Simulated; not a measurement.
Stackings of close-packed layers of BeTe (tetrahedral net, letters for double layers), each relaxed to a stress under 0.05 GPa; h and k mark layers whose two neighbours have the same or different letters; energies count from the stacking AB (P6_3mc).

Level of theory: DFT PBE, scalar-relativistic, plane waves, PAW.

Cutoff 420 eV; k points 9×9×1 on the computed 16-atom cell (Γ-centred); Gaussian smearing, width 0.02 eV; no spin polarisation.

Start (ABCABABC (kkkkhhkk)):

```yaml
crystal:
  lattice:
    - [3.99027, 0.00000, 0.00000]
    - [-1.99513, 3.45567, 0.00000]
    - [0.00000, 0.00000, 26.34633]
  atoms:
    - { symbol: Be, position: [0.00000, 0.00000, 0.00000] }
    - { symbol: Te, position: [0.00000, 0.00000, 0.09375] }
    - { symbol: Be, position: [0.33333, 0.66667, 0.12500] }
    - { symbol: Te, position: [0.33333, 0.66667, 0.21875] }
    - { symbol: Be, position: [0.66667, 0.33333, 0.25000] }
    - { symbol: Te, position: [0.66667, 0.33333, 0.34375] }
    - { symbol: Be, position: [0.00000, 0.00000, 0.37500] }
    - { symbol: Te, position: [0.00000, 0.00000, 0.46875] }
    - { symbol: Be, position: [0.33333, 0.66667, 0.50000] }
    - { symbol: Te, position: [0.33333, 0.66667, 0.59375] }
    - { symbol: Be, position: [0.00000, 0.00000, 0.62500] }
    - { symbol: Te, position: [0.00000, 0.00000, 0.71875] }
    - { symbol: Be, position: [0.33333, 0.66667, 0.75000] }
    - { symbol: Te, position: [0.33333, 0.66667, 0.84375] }
    - { symbol: Be, position: [0.66667, 0.33333, 0.87500] }
    - { symbol: Te, position: [0.66667, 0.33333, 0.96875] }
```

Problem. Give the relaxed structure and its energy.

Solution. The free energy falls by 0 meV/atom.

```
excess energy (meV/atom)   : -4.1
spacing of like layers (Å) : 3.276
a (Å)                      : 4.002
gap on the mesh (eV)       : 2.12
```

Relaxed structure:
```
CELL_PARAMETERS angstrom
4.00165 0.00000 0.00000
-2.00082 3.46553 0.00000
0.00000 0.00000 26.20508
ATOMIC_POSITIONS crystal
Be 0.00000 0.00000 0.00017
Te 0.00000 0.00000 0.09375
Be 0.33333 0.66667 0.12497
Te 0.33333 0.66667 0.21854
Be 0.66667 0.33333 0.24977
Te 0.66667 0.33333 0.34335
Be 0.00000 0.00000 0.37458
Te 0.00000 0.00000 0.46815
Be 0.33333 0.66667 0.49953
Te 0.33333 0.66667 0.59365
Be 0.00000 0.00000 0.62522
Te 0.00000 0.00000 0.71923
Be 0.33333 0.66667 0.75065
Te 0.33333 0.66667 0.84414
Be 0.66667 0.33333 0.87537
Te 0.66667 0.33333 0.96894
```

Spin-orbit coupling is left out, which matters for the bands of heavy elements. An odd mesh misses points on the zone edge, so a gap read on it can be too wide.

It took 2.6 min on 1 thread of Intel(R) Xeon(R) Platinum 8488C (Sapphire Rapids), on a shared host, peak memory 0.72 GiB.